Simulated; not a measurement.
Input

```yaml
crystal:
  lattice:
    - [0.0, 3.052110409, 3.052110409]
    - [3.052110409, 0.0, 3.052110409]
    - [3.052110409, 3.052110409, 0.0]
  atoms:
    - { symbol: Sr, position: [0.0, 0.0, 0.0] }
hamiltonian:
  xc: r2scan
  pseudopotentials:
    kind: paw
    paw:
      Sr: "pseudopotentials/Sr.paw"
basis:
  ecutwfc: 500
  fft_grid_basis: typed
kpoints:
  mp_grid: { grid: [9, 9, 9], shift: [0, 0, 0] }
magnetization:
  spin_polarized: false
scf:
  occupations: { method: fermi_dirac, width: 0.6 }
  lower_state_search: "off"
output:
  stress: true
  write_density: true
  write_potential: true
  elf: true
  volumetric_format: npy
```

Terminal output

```
band count auto-derived: 12 (N_el = 10.0; filled up to band 5; 9 by the electrons, moments and atoms)
Engine: dft, aarch64-unknown-linux-gnu
Pseudopotentials: kind: paw
Pseudopotential: Sr, paw, valence charge 10, recommended cutoff 500 eV (meta_gga) 
Functional definition: r2SCAN
  parameter k0 = 0.174
  parameter k1 = 0.065
  parameter a1 = 4.9479
  exchange = r2scan_x(k0 = k0, k1 = k1, a1 = a1)
  correlation = r2scan_c
Crystal: 1 atoms, lattice volume = 56.863 Å³
Basis set: ecut = 500 eV, 1459 PW (Γ), exchange–correlation on 128×128×128 points (64 copies of the dense FFT grid, shifted against one another)
Bands: 12, of which v1, the nominal top of the filled ones, is band 5 counted from 1 (4 counted from 0)
Symmetry: 48 space group operations
Space group: Fm-3m (ITA 225), of the structure as read, at distance tolerance 3.8e-5 Å
k-points: 35 of 729
Non-local potential: Sr, projectors of the file, l = 0: 3, l = 1: 2, l = 2: 2
PAW form: soft (Blöchl's): semilocal exchange-correlation on the pseudo side does not see the compensation charge
PAW frozen core: Sr, regenerated for the run's functional (the file was generated under x = pbe(κ = 0.804, μ = 0.2195149727645171), c = pbe(β = 0.06672455060314922))
PAW one-centre angular grid: Sr, 302 points (default); XC on 160 Gauss nodes
Initial density: superposition of atomic densities (neutral atoms: chi_scale 0, normalization atom), corrected by the library's trained network
Initial wavefunctions: pseudopotential atomic-orbital guess
Functional: x = r2scan, c = r2scan; τ floored in thin density (d = 2e-4 eV/Å³)
SCF iter   1: F=-3555.816751 eV  HF=-3555.789373 eV  |F-HF|=2.74e-2  |Δ(HF+E_count)|=         —  Δρ=2.89e-3  dr2=2.41e-3  dr2_τ=3.30e-3  ethr=1.77e-3  ⟨swp⟩=6.1  Hψ=3149  notcnv=0
SCF iter   2: F=-3555.819795 eV  HF=-3555.818847 eV  |F-HF|=9.48e-4  |Δ(HF+E_count)|=   2.95e-2  Δρ=2.11e-3  dr2=1.33e-3  dr2_τ=6.37e-5  ethr=2.41e-5  ⟨swp⟩=2.0  Hψ=1054  notcnv=0
SCF iter   3: F=-3555.819974 eV  HF=-3555.819938 eV  |F-HF|=3.53e-5  |Δ(HF+E_count)|=   1.09e-3  Δρ=5.30e-4  dr2=1.33e-4  dr2_τ=6.19e-5  ethr=1.33e-5  ⟨swp⟩=3.0  Hψ=796  notcnv=0
SCF iter   4: F=-3555.819998 eV  HF=-3555.819969 eV  |F-HF|=2.92e-5  |Δ(HF+E_count)|=   3.03e-5  Δρ=3.80e-4  dr2=3.71e-5  dr2_τ=8.34e-6  ethr=1.33e-6  ⟨swp⟩=2.0  Hψ=636  notcnv=0
SCF iter   5: F=-3555.820001 eV  HF=-3555.819990 eV  |F-HF|=1.13e-5  |Δ(HF+E_count)|=   2.16e-5  Δρ=1.70e-4  dr2=6.77e-6  dr2_τ=4.35e-6  ethr=3.71e-7  ⟨swp⟩=2.1  Hψ=707  notcnv=0
SCF iter   6: F=-3555.820003 eV  HF=-3555.820002 eV  |F-HF|=7.09e-7  |Δ(HF+E_count)|=   1.22e-5  Δρ=6.03e-5  dr2=9.21e-7  dr2_τ=9.67e-8  ethr=6.77e-8  ⟨swp⟩=3.0  Hψ=768  notcnv=0
SCF iter   7: F=-3555.820003 eV  HF=-3555.820003 eV  |F-HF|=8.17e-9  |Δ(HF+E_count)|=   8.63e-7  Δρ=8.90e-6  dr2=1.82e-8  dr2_τ=1.86e-9  ethr=1.00e-9  ⟨swp⟩=8.2  Hψ=3319  notcnv=0
SCF 1 converged in 7 iterations: F = -3555.820003 eV  dr2 = 1.82e-8
SCF converged after 7 iterations
Free energy (F): -3555.820003 eV
Harris-Foulkes:  -3555.820003 eV  (|F-HF|=8.17e-9)
Internal energy: -3554.492241 eV  (E = F + TS)
E sigma→0 (E₀):  -3555.156122 eV
Entropy (-TS):   -1.327762 eV (-1327.762 meV/atom)
Fermi energy:    4.606423 eV
--- Per-component energies (eV) ---
  E_band       = -144.342683
  E_kinetic    = 242.971776
  E_local      = -780.217444  (includes V_loc(G=0)·N_el)
  E_nonlocal   = 201.463188
  E_hartree    = 198.938132
  E_xc         = -161.078495
  E_vxc        = -174.265167  (∫ρ·V_xc dr)
  E_paw        = -2715.646821  (= ΣΔE_a)
  E_vpaw       = -41.561625  (= ΣTr[D̂ρ^β])
  E_aug_tail   = -0.000001  (compensation charges beyond the density's cutoff)
  E_vtau       = 9.391710  (kinetic-family band-sum trace: ∫τ·v_τ [+ j·A + Jᵃ·Aᵃ] dr)
  E_ewald      = -540.776541
  E_core_change = -0.146037  (= ΣΔE_core)
  E_smearing   = -1.327762  (= −TS)
  E_closure    = -0.000000  (closes the sum)
  Σ components = -3555.820003   (vs F -3555.820003, Δ=0.00e0)
--- Stress (GPa, compression-positive) ---
        0.365836      -0.000000      -0.000000
        0.000000       0.365836       0.000000
       -0.000000       0.000000       0.365836
  P = ⅓ Tr σ = 0.3658 GPa (3.658 kbar)
--- Band table (eV; the first three rows and the last of 35) ---
  k-point 0: bands = ["-33.0056", "-14.2855", "-14.2855", "-14.2855", "1.0821", "7.5923", "7.5923", "7.5923", "9.1423", "9.1423", "12.1771", "14.4258"]
  k-point 1: bands = ["-33.0041", "-14.3079", "-14.2884", "-14.2884", "1.2847", "7.2492", "7.6805", "7.6805", "9.0170", "9.0170", "12.6887", "13.5030"]
  k-point 2: bands = ["-33.0002", "-14.3638", "-14.2959", "-14.2959", "1.8613", "6.5317", "7.7629", "7.7629", "8.9845", "8.9845", "12.2139", "13.7650"]
  k-point 34: bands = ["-32.9883", "-14.4186", "-14.3950", "-14.3496", "4.8382", "5.5660", "5.6141", "7.6843", "10.0592", "10.3088", "11.1825", "11.1827"]
```

Launched by

```sh
dft run input.yaml --threads 2 --pin off --max-ram 5120MiB --backend cpu --events-out ev --progress --plain --runs-dir out
```

On 2 threads of Arm Neoverse V1 (shared host) this took about 3.3 s of wall time and 6.3 s of CPU time, with 0.43 GiB at the peak.
